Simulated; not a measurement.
Method: DFT PBE, scalar-relativistic, plane waves, PAW. All cells share a 420 eV cutoff and Γ-centred k meshes spaced at most about 0.3 Å⁻¹ (about 0.25 or finer for metals, 2π included). No spin polarisation.

All energies are static (0 K, no zero-point motion).

Compare these two cells of Ta5Ti3, each relaxed at this level.

A.

```xyz
8
Lattice="3.3258 0.0000 0.0000 0.0000 3.3258 0.0000 0.0000 0.0000 12.8895" Properties=species:S:1:pos:R:3 pbc="T T T"
Ti    1.6629    1.6629    1.5891
Ti    1.6629    1.6629   11.3004
Ti    0.0000    0.0000    6.4448
Ta    0.0000    0.0000    3.2354
Ta    1.6629    1.6629    8.0888
Ta    1.6629    1.6629    4.8007
Ta    0.0000    0.0000    9.6541
Ta    0.0000    0.0000    0.0000
```

B.

```xyz
8
Lattice="3.3048 0.0000 0.0000 0.0000 3.3048 0.0000 0.0000 0.0000 13.1247" Properties=species:S:1:pos:R:3 pbc="T T T"
Ti    1.6524    1.6524    8.1929
Ti    1.6524    1.6524    4.9318
Ti    0.0000    0.0000    6.5624
Ta    0.0000    0.0000    9.7994
Ta    0.0000    0.0000    3.3253
Ta    0.0000    0.0000    0.0000
Ta    1.6524    1.6524   11.4450
Ta    1.6524    1.6524    1.6798
```

Question: Which placement of the atoms is lower in energy, and by how much?

Answer: B is lower, by 30 meV/atom. The two share one framework of sites and differ in which element sits where. A has Ti and Ta ordered on bcc sites, space group P4/mmm (No. 123), 17.8 Å³/atom and no gap on its mesh; B has Ti and Ta ordered on bcc sites, space group P4/mmm (No. 123), 17.9 Å³/atom and no gap. Counting all near atoms (those within 1.25 times the shortest distance at each site; a plus sign parts nearer from farther groups), A and B both have Ta 8+6, Ti 8+6. Even the lower one lies +0.05 eV/atom against the reference forms of the elements (uncorrected), so neither is stable at this level. Both come from invented guesses. The lowest form computed isn't among them: it has Ti and Ta ordered on bcc sites, space group Cmmm (No. 65), 17.9 Å³/atom and lies 4 meV/atom below the best shown.

Spin–orbit coupling, which can matter for Ta, is left out.
